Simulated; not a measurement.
**Two states of CrPdS2**

```yaml
crystal:
  lattice:
    - [1.70693, 3.05675, 0.05628]
    - [-1.74882, 3.08094, 0.01370]
    - [0.09748, -1.96664, 6.46538]
  atoms:
    - { symbol: Pd, position: [0.09279, 0.99162, 0.99325] }
    - { symbol: S, position: [0.20352, 0.05576, 0.41676] }
    - { symbol: S, position: [0.27188, 0.25599, 0.74654] }
    - { symbol: Cr, position: [0.84364, 0.87714, 0.55043] }
```

Single point with r2SCAN, with U_eff = 3.87 eV on Cr d (all-electron-ortho-atomic projectors). Cutoff 500 eV, PAW datasets, 6×6×3 (shifted by 0, 0.5, 0 steps) k mesh, gaussian filling (width 0.2493 eV).

State A: no moments (no spin polarisation). State B: Cr4 down (collinear spin).

Task: Compare the two self-consistent states.

Result: State B is lower by 557.6 meV an atom at zero smearing; in free energy at this smearing B lies -555.0 meV an atom from A.

| state | free energy (meV/atom) | largest moment in a small sphere (μB) | net moment (μB/cell) | gap on mesh (eV) | pressure (GPa) | largest force (eV/Å) |
| --- | --- | --- | --- | --- | --- | --- |
| A | 555.0 | 0.00 | 0.00 | metal | 11.2 | 7.05 |
| B | 0.0 | 2.92 | 3.46 | metal | 21.0 | 7.91 |

Origin: a cell with some sites substituted, so it need not be a known compound. Caveats: another magnetic order, which this cell may not hold, can open a gap; the k mesh is coarse if the cell is a metal; atoms or cell far from equilibrium; wide smearing.

Run times: of two timed runs behind this (inputs of 4 atoms), the shorter took 70 s of wall time and the longer 84 s, on one thread (processor not recorded). Launch command: `dft run input.yaml --threads 1 --pin off --max-ram 2560MiB --backend cpu --events-out ev --progress --plain --runs-dir out`. The program was a development build.
